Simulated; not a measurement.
# Structure optimisation: hafnium, diamond

These are results of DFT, r2SCAN, plane waves (500 eV) with PAW, scalar-relativistic, not measurements. The PAW files were generated under PBE, with cores re-solved for the functional.

k-point mesh 9×9×9, Fermi-Dirac smearing 0.1 eV, no spin polarisation. Cell and atoms relax.

Starting structure:

```yaml
crystal:
  lattice:
    - [0.0, 3.114582262, 3.114582262]
    - [3.114582262, 0.0, 3.114582262]
    - [3.114582262, 3.114582262, 0.0]
  atoms:
    - { symbol: Hf, position: [0.125, 0.125, 0.125] }
    - { symbol: Hf, position: [0.875, 0.875, 0.875] }
hamiltonian:
  xc: r2scan
  pseudopotentials:
    kind: paw
    paw:
      Hf: "pseudopotentials/Hf.paw"
basis:
  ecutwfc: 500
  fft_grid_basis: typed
kpoints:
  mp_grid: { grid: [9, 9, 9], shift: [0, 0, 0] }
magnetization:
  spin_polarized: false
scf:
  occupations: { method: fermi_dirac, width: 0.1 }
relax:
  max_steps: 60
  f_tol: 0.01
  cell: {}
output:
  write_density: true
  write_potential: true
  elf: true
  volumetric_format: npy
```

What cell does the relaxation end in?

Fd-3m with a = 6.470 Å; 33.85 Å³ per atom against 30.21 at the start (12.0 %).

How much energy does the relaxation gain?

31.5 meV per atom.

Path of the relaxation (the plane waves are chosen anew near the end, which can shift the energy a little):

```tsv
step	E − E(final) (meV/atom)	V (Å³/atom)	P (GPa)	max force (eV/Å)
0	31.46	30.213	3.02	0.000
1	1.42	33.097	0.52	0.000
2	0.26	33.761	0.06	0.000
3	0.25	33.851	0.00	0.000
4	0.00	33.851	0.01	0.000
```

Run time: the r2SCAN relaxation behind this (2 atoms in its input) took 58 s of wall time on one thread of Intel Xeon Platinum 8259CL (Skylake/Cascade Lake). The command was `dft run input.yaml --threads 1 --pin off --max-ram 3584MiB --backend cpu --events-out ev --progress --plain --runs-dir out`. The host was shared, and the program was a development build.
